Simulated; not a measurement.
Structure: AlB3Sb4 as one 8-atom ordering (Amm2) on the zincblende lattice, at its r2SCAN minimum. Space group Amm2 (No. 38), orthorhombic; a = 3.865 Å, b = 7.817 Å, c = 11.094 Å in the conventional setting, 20.95 Å³ an atom. B is surrounded by 4 Sb at 2.33–2.39 Å; B is surrounded by 4 Sb at 2.27–2.42 Å; Al is surrounded by 4 Sb at 2.51–2.54 Å; Sb is surrounded by 4 B at 2.39–2.42 Å; Sb is surrounded by 3 B at 2.33 Å and 1 Al at 2.54 Å; Sb is surrounded by 2 B at 2.27 Å and 2 Al at 2.51 Å.

```
B Al Sb
1.0
     3.86545    0.00000    0.00000
     0.00000    3.90859    5.54701
     0.00000   -3.90859    5.54701
B Al Sb
3 1 4
Direct
  0.00000 0.99771 0.99771
  0.50000 0.99799 0.50328
  0.50000 0.50328 0.99799
  0.00000 0.49885 0.49885
  0.50000 0.12398 0.12398
  0.00000 0.10136 0.63347
  0.00000 0.63347 0.10136
  0.50000 0.64336 0.64336
```

3 runs of the program on this cell differ in the functional (and in the settings that go with it). Levels are in eV from each run's valence top; v1 is the last filled band, c1 the first empty one.

Run A, mean stress -1.1 GPa (compression positive):
```tsv
point	v4	v3	v2	v1	c1	c2
Γ	-1.73	-0.39	-0.34	0.00	0.66	1.10
Y	-2.60	-2.52	-2.21	-1.06	1.19	1.32
C₀	-2.93	-2.42	-2.28	-0.81	1.73	1.91
```

Run B, mean stress +1.2 GPa (compression positive):
```tsv
point	v4	v3	v2	v1	c1	c2
Γ	-1.62	-0.38	-0.36	0.00	0.08	0.44
Y	-2.43	-2.36	-2.06	-0.96	0.62	0.71
C₀	-2.73	-2.30	-2.13	-0.74	1.11	1.28
```

Run C, mean stress 0.0 GPa (compression positive):
```tsv
point	v4	v3	v2	v1	c1	c2
Γ	-1.69	-0.38	-0.36	0.00	0.22	0.62
Y	-2.55	-2.47	-2.17	-1.03	0.77	0.88
C₀	-2.86	-2.40	-2.23	-0.79	1.29	1.46
```

Problem. Match the runs to PBE, r2SCAN, HSE06.

Solution. A is HSE06, B is PBE, C is r2SCAN. In order of the gap: PBE 0.07, r2SCAN 0.20, HSE06 0.60 eV. The stress vanishes for r2SCAN, which relaxed the cell.

Simulation only: spin-unpolarised, and no claim that this is the phase found in nature.

Spin-orbit coupling is left out, which matters wherever the heavy atoms make up the band edges.

The program warns that its thresholds are loose for a hybrid's stress.

Gaps or overlaps of about a tenth of an eV are at the limit of these meshes: between the points read a gap can be smaller or closed.

The meshes of the hybrids are coarse, so their gaps aren't converged to the digits shown.

Wall-clock times with 8 atoms in the input: r2SCAN single point, 22 s; PBE band structure, 25 s; PBE relaxation, 85 s; r2SCAN relaxation, 1.7 min; HSE06 single point, 3.7 min. They ran on 4 threads of Intel Xeon at 2.5 GHz (Skylake/Cascade Lake). Launch command: `dft run input.yaml --threads 4 --pin off --max-ram 6451MiB --backend cpu --events-out ev --progress --plain --runs-dir out`. This isn't a like-for-like benchmark. The hosts were shared with other jobs. The program was a development build.
